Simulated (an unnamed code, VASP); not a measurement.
# Two plane-wave programs on Si

```
Si
1.0
     2.71700    2.71700    0.00000
    -2.71700    2.71700    0.00000
     0.00000    0.00000    5.43400
Si
4
Direct
  0.25000 0.50000 0.37500
  0.75000 0.00000 0.87500
  0.25000 0.00000 0.12500
  0.75000 0.50000 0.62500
```

Alike in both runs: task single point; functional PBEsol; k mesh 7 × 7 × 5; occupations fermi-dirac, width 0.02 eV; no spin polarisation.

```csv
,VASP,unnamed code
version,VASP 6.6.1,unnamed code
potentials or method,"VASP PAW PBE potentials, release 64 (Si)","PAW with the unnamed code's default frozen-core files, scalar-relativistic"
plane-wave cutoff (eV),520,420
valence electrons in the cell,16,16
```

```csv
,VASP,unnamed code,unnamed code less VASP
pressure (GPa),0.1,0.0,-0.11
```

The functional is the same, so the differences come from potentials, cutoffs and numerics.

Caveats: the PAW data sets were made with another functional, which shifts forces and pressure a little (VASP); the run breaks the cell's symmetry a little (VASP).

Time and hardware:

|  | VASP | unnamed code |
| --- | --- | --- |
| wall time | not given | 0.69 s |
| run on | 1 core | 2 threads |
| processor | Intel Xeon Platinum 8488C (Sapphire Rapids) | Intel Xeon Platinum 8488C (Sapphire Rapids) |
| launch command | `mpirun -np 1 vasp_std > vasp.out` | `dft run input.yaml --threads 2 --pin off --max-ram 4096MiB --backend cpu --events-out ev --progress --plain --runs-dir out` |

Each run was timed once on a host shared with other jobs, which can slow it. A run may also have computed things that aren't shown. The unnamed code was a development build.
